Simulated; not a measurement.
Computed with DFT PBE, scalar-relativistic, plane waves, PAW. Settings: cutoff 420 eV, Γ-centred meshes spaced at most about 0.3 Å⁻¹, and about 0.25 Å⁻¹ or finer for metals (2π included), Gaussian smearing. No spin polarisation.

These are static total energies at zero pressure.

Two relaxed structures of Li5Sc:

A. Space group P-62m (No. 189), hexagonal, a = 5.323 Å, c = 4.952 Å. Around Li on a site of symmetry -6 lie 9 Li at 3.00–3.07 Å and 3 Sc at 3.07 Å; Li on a site of symmetry m2m is surrounded by 8 Li at 2.94–3.00 Å, 2 Sc at 3.15 Å and 2 Li at 3.36 Å; around Sc lie 12 Li at 3.07–3.15 Å.

B. Space group P6/mmm (No. 191), hexagonal, a = 5.574 Å, c = 4.538 Å. Li on a site of symmetry -6m2 is surrounded by 6 Li at 2.78 Å, 3 Sc at 3.22 Å and 3 Li at 3.22 Å; around Li on a site of symmetry mmm lie 8 Li at 2.78–2.79 Å and 4 Sc at 3.59 Å; Sc has 6 Li at 3.22 Å and 12 Li at 3.59 Å.

Question: Which is lower in energy, and by how much?

Answer: A is lower, by 42 meV/atom. A has Li and Sc ordered on hcp sites, space group P-62m (No. 189), 20.3 Å³/atom and no gap on its mesh; B has the CaCu5 type, space group P6/mmm (No. 191), 20.3 Å³/atom and no gap. Counting all near atoms (those within 1.25 times the shortest distance at each site; a plus sign parts nearer from farther groups; a slash parts the counts of unlike sites), A has Li 12, Sc 12 and B has Li 8/6+6, Sc 6+12. Even the lower one lies +0.15 eV/atom against the reference forms of the elements (uncorrected), so neither is stable at this level. Origin: A, invented, then shaken at random and relaxed again; B, invented. Shaken at random and relaxed again, B falls into A, 42 meV/atom lower, so it is a saddle point or a shallow minimum.

Cells without such a test can be saddle points.
